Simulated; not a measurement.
## How far is this ZnSeO3 from the hull?

These are results of an electronic-structure code, DFT PBE, scalar-relativistic, plane waves, PAW, not measurements. Settings: cutoff 420 eV, Γ-centred meshes spaced at most about 0.3 Å⁻¹ (2π included), Gaussian smearing. No spin polarisation.

Formation energies are uncorrected and refer to the elements' standard structures at the same level (O₂ as a molecule).

All energies are static (0 K, no zero-point motion). The reference form of Se is held partly by dispersion forces, which this level lacks.

The competitors are the elements and 11 reference phases of this chemical system (from databases or known types, among them Se2O5, SeO2, SeO3, Zn5O12, ZnO, ZnO2, ZnSe, ZnSe2), relaxed at the same level; other known phases may be missing.

The candidate was reached from: TlAgF3 type (Cm).

```xyz
5
Lattice="2.9754 -2.7368 0.0000 2.9754 2.7368 0.0000 -1.1816 0.0000 4.7906" Properties=species:S:1:pos:R:3 pbc="T T T"
Zn    2.8548    0.0000    3.6288
Se    5.1803    0.0000    1.9117
O     1.6100   -1.4855    2.9773
O     3.8813    0.0000    0.7866
O     1.6100    1.4855    2.9773
```

Question: Where does it stand against these competitors?

Answer: Not the lowest form: another structure of the same formula lies lower. Its formation energy is -1.041 eV/atom. The lowest competing phase at this composition is this:

```json
{"phase": "ZnSeO3", "space group": "Pbca (No. 61)", "source": "Materials Project", "share of atoms": "1.0000", "ΔE_f (eV/atom)": "-1.071"}
```

The candidate lies 30 meV/atom above this phase. The candidate matches no cell in the subsets of the Crystallography Open Database and the Materials Project at hand. That margin is within the range where metastable phases are often made. Whether it is a true minimum wasn't tested by phonons.
